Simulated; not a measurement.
**SrSc₃Zn: competing structures**

The calculation used DFT PBE, scalar-relativistic, plane waves, PAW. All cells share a 420 eV cutoff and Γ-centred k meshes spaced at most about 0.3 Å⁻¹ (about 0.25 or finer for metals, 2π included). No spin polarisation.

Energies over the elements count from the elements' standard structures at the same level, with no fitted energy shifts.

Temperature and zero-point effects are left out. The comparison covers the computed candidates alone.

Invented guesses were relaxed alike, and ends that match in structure were merged. ΔE counts from the first row. Coordination counts all near atoms (those within 1.25 times the shortest distance at each site; a plus sign parts nearer from farther groups; a slash parts the counts of unlike sites). The ends were matched against large subsets of the Crystallography Open Database and the Materials Project, so a missing match doesn't prove that a structure is unreported.

```
#                                        reached from             type and space group  atoms  Å³/atom             coordination  ΔE (meV/atom)  gap on mesh (eV)  in databases
1  a relaxed cell, shaken at random and relaxed again                    P4mm (No. 99)      5     28.1  Sr 16, Sc 1+4/2+6, Zn 5              0              0.00      no match
2                                 EuNbO3 type (Pm-3m)  antiperovskite, Pm-3m (No. 221)      5     29.3      Sr 12+8, Sc 2, Zn 6             64              0.00      no match
3                                         random cell                 P4/mmm (No. 123)      5     31.9    Sr 2, Sc 2/4+2, Zn 12            727              0.00      no match
4                                         random cell  antiperovskite, Pm-3m (No. 221)      5     29.1      Sr 6, Sc 2, Zn 12+8           1231              0.00      no match
```

The lowest: Space group P4mm (No. 99), tetragonal, a = 4.735 Å, c = 6.275 Å. Sr is surrounded by 8 Sc at 3.54–3.75 Å, 4 Zn at 3.68 Å and 4 Sc at 4.12 Å; Sc on a site of symmetry 2mm has 2 Zn at 2.74 Å, 6 Sc at 3.25–3.35 Å, 2 Sr at 3.75 Å and 2 Sr at 4.12 Å; around Sc on a site of symmetry 4mm lie 1 Zn at 2.68 Å, 4 Sc at 3.25 Å and 4 Sr at 3.54 Å; Zn is surrounded by 5 Sc at 2.68–2.74 Å, 1 Sc at 3.60 Å and 4 Sr at 3.68 Å. Its energy over the elements is +0.14 eV/atom. It can't be a ground state, since the elements alone are lower. An observed structure of this formula, if there is one, may be missing.

```cif
data_structure
_symmetry_space_group_name_H-M 'P4mm'
_symmetry_Int_Tables_number 99
_cell_length_a 4.7350
_cell_length_b 4.7350
_cell_length_c 6.2754
_cell_angle_alpha 90.000
_cell_angle_beta 90.000
_cell_angle_gamma 90.000
_cell_volume 140.69
loop_
_atom_site_label
_atom_site_type_symbol
_atom_site_symmetry_multiplicity
_atom_site_Wyckoff_symbol
_atom_site_fract_x
_atom_site_fract_y
_atom_site_fract_z
_atom_site_occupancy
Sr1 Sr 1 b 0.50000 0.50000 0.39789 1
Sc1 Sc 2 c 0.50000 0.00000 0.93472 1
Sc2 Sc 1 a 0.00000 0.00000 0.57996 1
Zn1 Zn 1 a 0.00000 0.00000 0.15297 1
```

The second: Space group Pm-3m (No. 221), cubic, a = 5.269 Å. Sr is surrounded by 12 Sc at 3.73 Å; Sc is surrounded by 2 Zn at 2.63 Å, 4 Sr at 3.73 Å and 8 Sc at 3.73 Å; Zn is surrounded by 6 Sc at 2.63 Å. Counting all near atoms, the first has Sr 16, Sc 1+4/2+6, Zn 5 and the second has Sr 12+8, Sc 2, Zn 6. Shaken at random and relaxed again, row 2 falls into row 1, 64 meV/atom lower, so it is a saddle point or a shallow minimum. Cells without such a test can be saddle points.

Space group Pm-3m (No. 221). a = 5.269 Å, b = 5.269 Å, c = 5.269 Å, α = 90.00°, β = 90.00°, γ = 90.00°
| atom | site | symmetry | x | y | z |
| --- | --- | --- | --- | --- | --- |
| Sr | 1b | m-3m | 0.5000 | 0.5000 | 0.5000 |
| Sc | 3d | 4/mm.m | 0.0000 | 0.0000 | 0.5000 |
| Zn | 1a | m-3m | 0.0000 | 0.0000 | 0.0000 |

Some types were kept out of the candidates beforehand, so the set may lack a known form.
